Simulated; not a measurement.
All numbers below come from an electronic-structure code, DFT PBE, scalar-relativistic, plane waves, PAW. The final run on the 6-atom cell used 420 eV, a Γ-centred 12×12×12 mesh, 0.10 eV smearing and no spin polarisation.

The zero of energy is the elements' standard structures at the same level (N₂ as a molecule); no fitted shifts are applied.

Q: Propose a candidate for an orthorhombic metal with formula Sc₂TiN₃, with a formation energy near −1.84 eV/atom and a density near 4.64 g/cm³, in a cell of 6 atoms.

A: Sc₂TiN₃, space group Immm (No. 71). Around Sc lie 6 N at 2.20–2.26 Å, 7 Sc at 3.11–3.12 Å and 5 Ti at 3.12 Å; Ti is surrounded by 6 N at 2.15–2.21 Å, 2 Ti at 3.11 Å and 10 Sc at 3.12 Å; around N on a site of symmetry mm2 lie 2 Ti at 2.15 Å and 4 Sc at 2.21–2.26 Å; N on a site of symmetry mmm is surrounded by 4 Sc at 2.20 Å and 2 Ti at 2.21 Å.

Space group Immm (No. 71). a = 3.110 Å, b = 4.416 Å, c = 9.372 Å, α = 90.00°, β = 90.00°, γ = 90.00°
| atom | site | symmetry | x | y | z |
| --- | --- | --- | --- | --- | --- |
| Sc | 4i | mm2 | 0.0000 | 0.0000 | 0.6667 |
| Ti | 2a | mmm | 0.0000 | 0.0000 | 0.0000 |
| N | 4j | mm2 | 0.5000 | 0.0000 | 0.8414 |
| N | 2d | mmm | 0.0000 | 0.5000 | 0.0000 |

* Volume per atom: 10.73 Å³
* Density: 4.64 g/cm³
* Formation energy: −1.84 eV/atom
* Gap on the 12×12×12 mesh of the 6-atom cell: 0 eV (a metal)

The structure comes from a proposed guess, relaxed at this level; another structure or a mixture of phases may lie lower. Other answers may fit too; this one was computed.

A later test with randomly moved atoms came back to the same energy, though modes that don't fit the test's cell weren't probed.

Cost: of two of the runs behind this (PBE cell relaxation; inputs of 6 atoms), the shorter needed 18 s of wall time and the longer 86 s, on one thread of Intel Xeon 6975P-C (Granite Rapids). Launch command: `dft run input.yaml --threads 1 --pin off --max-ram 2560MiB --backend cpu --events-out ev --progress --plain --runs-dir out`. The hosts were shared, so the times are rough. The program was a development build.
